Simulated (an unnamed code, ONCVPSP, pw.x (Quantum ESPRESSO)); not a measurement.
pw.x on fcc Os: one setting changed

Potential: optimised norm-conserving Vanderbilt (ONCV), ONCVPSP 4.0.1, PBE; core [Kr] 4d10 4f14, reference 5s2 5p6 5d6 6s2; waves: 5s+6s: rc 1.75 bohr, ncon 4, nbas 7, qcut 7.7 1/bohr, 2 projectors; 5p: rc 1.50 bohr, ncon 4, nbas 8, qcut 11.4 1/bohr, 2 projectors, debl 0.8 Ha; 5d: rc 2.05 bohr, ncon 4, nbas 9, qcut 8.2 1/bohr, 2 projectors, debl 2.7 Ha; local part: polynomial inside 1.15 bohr (lpopt 5, dvloc0 4 Ha); core correction: Teter function, fcfact 5.25, rcfact 1.4. In the p channel the program set the typed energies aside and used -1.868, 0.250 Ha.

The reference run (k-mesh 15³, cutoffs 105/420 Ry, Fermi–Dirac 0.01 Ry, mixing_beta 0.4, conv_thr 1e-9, no spin) gives -3.77 GPa at 14.323 Å³/atom, where all-electron LAPW gives 0.41 GPa. This run, with its own iteration cap, changes electron_maxstep to 6, a wrong or extreme entry chosen on purpose.

```
&control
  calculation='scf', prefix='x', pseudo_dir='./', outdir='./tmp', tstress=.true., disk_io='none'
/
&system
  ibrav=0, nat=1, ntyp=1, ecutwfc=105, ecutrho=420, nbnd=16,
  occupations='smearing', smearing='fd', degauss=0.01
/
&electrons
  conv_thr=1e-09, mixing_beta=0.4, electron_maxstep=6
/
ATOMIC_SPECIES
Os 1.0 Os.UPF
CELL_PARAMETERS angstrom
  0.00000000 1.92753083 1.92753083
  1.92753083 0.00000000 1.92753083
  1.92753083 1.92753083 0.00000000
ATOMIC_POSITIONS crystal
Os 0.0000 0.0000 0.0000
K_POINTS automatic
15 15 15 0 0 0
```

```bash
pw.x < Os.scf.in > Os.scf.out
```

Question: How does the run end?

Answer: It does not reach self-consistency within its iteration cap.

```
Message from routine setup:
     using ibrav=0 with symmetry is DISCOURAGED, use correct ibrav instead
     lattice parameter (alat)  =       5.1513  a.u.
     unit-cell volume          =      96.6564 (a.u.)^3
     number of electrons       =        16.00
     number of Kohn-Sham states=           16
     kinetic-energy cutoff     =     105.0000  Ry
     charge density cutoff     =     420.0000  Ry
     scf convergence threshold =      1.0E-09
     Exchange-correlation= PBE
     number of k points=   120  Fermi-Dirac smearing, width (Ry)=  0.0100
     iteration #  1     ecut=   105.00 Ry     beta= 0.40
     total energy              =    -203.74463648 Ry
     estimated scf accuracy    <       0.03215498 Ry
     iteration #  2     ecut=   105.00 Ry     beta= 0.40
     total energy              =    -203.74741177 Ry
     estimated scf accuracy    <       0.00252275 Ry
     iteration #  3     ecut=   105.00 Ry     beta= 0.40
     total energy              =    -203.74779085 Ry
     estimated scf accuracy    <       0.00022405 Ry
     iteration #  4     ecut=   105.00 Ry     beta= 0.40
     total energy              =    -203.74779911 Ry
     estimated scf accuracy    <       0.00000444 Ry
     iteration #  5     ecut=   105.00 Ry     beta= 0.40
     total energy              =    -203.74779981 Ry
     estimated scf accuracy    <       0.00000020 Ry
     iteration #  6     ecut=   105.00 Ry     beta= 0.40
     total energy              =    -203.74779985 Ry
     estimated scf accuracy    <          3.3E-09 Ry
     convergence NOT achieved after   6 iterations: stopping
     Message from routine punch:
     Nothing written, as per user request (disk_io='none')
```

The run took about 28 s on one core of a shared host (Intel(R) Xeon(R) 6975P-C, 192 threads, 756 GiB, load 172).

The version of Quantum ESPRESSO was 7.5.
